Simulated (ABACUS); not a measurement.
# TiP in ABACUS: the effect of dispersion

Crystal: TiP.

```
Ti P
1.0
     0.00000    2.77530    2.77530
     2.77530    0.00000    2.77530
     2.77530    2.77530    0.00000
Ti P
1 1
Direct
  0.50000 0.50000 0.50000
  0.25000 0.25000 0.25000
```

The cell was built by a generator and needn't be a form met in nature.

Alike in all runs:

| Item | Value |
| --- | --- |
| Program | ABACUS 3.10.1 |
| Task | single point |
| Functional | RPBE |
| Potentials or basis | PseudoDojo NC SR 0.4.1 PBE standard |
| Cutoff | 1143 eV |
| Density cutoff | 4572 eV |
| Basis | plane waves |
| k mesh | 8 × 8 × 8 |
| Occupations | fermi-dirac, width 0.05 eV |
| Spin | no spin polarisation |

One run gave: pressure -2.2 GPa. Which dispersion did it use?
A. D3(BJ)
B. D3(BJ)+ABC
C. none
D. D3

D.

| dispersion | pressure (GPa) |
| --- | --- |
| none | 1.8 |
| D3 | -2.2 |
| D3(BJ) | -13.0 |
| D3(BJ)+ABC | -12.6 |

Caveats: the potentials were made for another functional, which shifts forces and pressure; pairwise dispersion overbinds metals, which lowers pressure and volume (some runs).

Timing: 4 timed runs behind this (inputs of 2 atoms) took 16 to 18 s of wall time each, on 4 MPI ranks of Intel Xeon Platinum 8375C (Ice Lake). Of these: RPBE+D3 single point, 16 s; RPBE single point, 17 s; RPBE+D3(BJ) single point, 18 s. Each time covers all that its run computed. The hosts were shared with other jobs, which can slow a run.
